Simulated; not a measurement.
**Fe: eigenvalues along the path**

```
CELL_PARAMETERS angstrom
-1.41535 1.41535 1.41535
1.41535 -1.41535 1.41535
1.41535 1.41535 -1.41535
ATOMIC_POSITIONS crystal
Fe 0.00000 0.00000 0.00000
```

The cell was built from the bcc type and relaxed in the same program, and has space group Im-3m; it needn't be a known or the stable phase.

Theory: DFT, LDA, all-electron LAPW, scalar-relativistic.

The runs use a Γ-centred 18×18×18 k mesh, Fermi–Dirac smearing of 0.05 eV, basis error target 0.25 meV/atom, spin-polarised from start moments Fe 3 μB, ending with a cell moment of 2.14 μB.

Path points, in fractions of the reciprocal vectors: Γ (0.000, 0.000, 0.000), H (0.500, -0.500, 0.500), N (0.000, 0.000, 0.500), P (0.250, 0.250, 0.250). Levels in eV from the Fermi level, spin down; bands 5 to 12, counted from the lowest band of the run. The gap is zero.

```
# k(1/Å) point b5 b6 b7 b8 b9 b10 b11 b12
0.000 Γ -8.26 -0.51 -0.51 -0.51 1.38 1.38 24.40 24.40
0.444 - -7.44 -0.52 -0.52 -0.26 0.91 1.55 21.74 23.72
0.888 - -5.29 -0.37 -0.37 -0.30 0.40 1.95 19.06 19.94
1.332 - -3.21 -1.73 0.30 0.30 1.25 3.18 15.48 15.48
1.776 - -2.99 -2.83 1.47 1.47 1.96 6.83 11.78 11.78
2.220 H -3.24 -3.24 2.24 2.24 2.24 10.13 10.13 10.13
2.534 - -3.06 -3.06 1.65 1.78 2.27 9.14 9.68 10.98
2.847 - -2.72 -2.54 0.44 0.86 2.34 7.17 9.07 13.03
3.161 - -2.87 -1.66 -0.72 0.55 2.44 5.06 8.77 15.63
3.475 - -3.47 -1.51 -0.45 1.01 2.52 3.06 8.68 18.12
3.789 N -3.76 -1.79 0.70 1.29 1.63 2.55 8.66 18.21
4.103 - -4.00 -1.68 -0.18 1.26 1.60 2.19 10.46 18.72
4.417 - -5.11 -1.37 -0.85 1.12 1.33 1.51 14.27 20.16
4.731 - -6.68 -0.98 -0.70 0.41 1.07 1.43 18.62 22.20
5.045 - -7.85 -0.64 -0.54 -0.26 1.25 1.39 22.54 23.94
5.359 Γ -8.26 -0.51 -0.51 -0.51 1.38 1.38 24.40 24.40
5.743 - -7.64 -0.67 -0.67 -0.08 1.30 1.30 22.40 22.40
6.128 - -5.95 -1.16 -1.16 1.12 1.30 1.30 18.55 18.55
6.512 - -3.73 -1.70 -1.70 1.45 1.45 2.97 14.90 14.90
6.897 - -2.09 -1.97 -1.97 1.61 1.61 5.69 11.88 11.88
7.281 P -1.91 -1.91 -1.91 1.68 1.68 9.58 9.58 9.58
7.665 - -2.31 -1.71 -1.71 1.60 1.60 8.20 8.20 10.25
8.050 - -2.07 -1.78 -1.78 1.48 1.48 7.92 7.92 10.20
8.434 - -2.33 -2.33 -0.76 1.66 1.66 8.55 8.55 10.26
8.819 - -2.97 -2.97 1.17 2.04 2.04 9.55 9.55 10.24
9.203 H -3.24 -3.24 2.24 2.24 2.24 10.13 10.13 10.13
11.126 P -1.91 -1.91 -1.91 1.68 1.68 9.58 9.58 9.58
11.348 - -2.11 -2.01 -1.64 1.64 1.68 7.76 9.21 11.51
11.570 - -2.62 -1.99 -1.18 1.53 1.66 6.05 8.85 13.51
11.791 - -3.18 -1.91 -0.54 1.41 1.65 4.52 8.70 15.51
12.013 - -3.61 -1.83 0.21 1.32 1.64 3.22 8.67 17.31
12.235 N -3.76 -1.79 0.70 1.29 1.63 2.55 8.66 18.21
```

The run behind this took 44 s of wall time on one thread (processor not recorded). The program was a development build.
